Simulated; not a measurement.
Below is a relaxed structure of ZnS. The cell was found from a structure generator's guess, not taken from experiment.

These are results of DFT PBE+D3(BJ), scalar-relativistic, plane waves, PAW, not measurements. Cutoff 420 eV, Γ-centred mesh, Gaussian smearing, no spin polarisation.

This is a two-dimensional sheet: the third axis spans vacuum and isn't periodic.

```xyz
4
Lattice="3.8637 0.0000 0.0000 -1.9318 3.3461 0.0000 0.0000 0.0000 31.3600" Properties=species:S:1:pos:R:3 pbc="T T F"
Zn    0.0000    2.2307    6.9868
Zn    0.0000    2.2307   11.0132
S     0.0000    0.0000    6.9473
S     0.0000    0.0000   11.0527
```

Formation energies are uncorrected and refer to the elements' standard structures at the same level.

**Question.** What layer group does it have?

**Answer.** p-6m2 (No. 78). In-plane cell: a = 3.864 Å, b = 3.864 Å, γ = 120.0°, thickness 4.11 Å between the outermost nuclei. Zn at height 0.04 Å has 3 S at 2.23 Å; S at height 0.00 Å has 3 Zn at 2.23 Å.

**Question.** What is its formation energy per atom?

**Answer.** −0.448 eV/atom. It lies below the elements, which doesn't yet make it stable against other compounds or structures.

**Question.** Is it a metal?

**Answer.** No, the gap on the 12×12×1 mesh is 2.24 eV.

The last run used a 12×12×1 mesh for its 4-atom cell and Gaussian smearing of 0.02 eV. Kohn–Sham gaps at this level usually fall short of measured ones. Symmetry constrained the relaxation, so the result can be a saddle point.

Wall-clock times with 4 atoms in the input, where recorded: PBE+D3(BJ) single point, 5.7 s; PBE+D3(BJ) cell relaxation (2 runs), 32 to 89 s each. They ran on one thread of Intel Xeon at 2.7 GHz. Launch command: `dft run input.yaml --threads 1 --pin off --max-ram 2560MiB --backend cpu --events-out ev --progress --plain --runs-dir out`. This isn't a like-for-like benchmark. The hosts were shared with other jobs. The program was a development build.
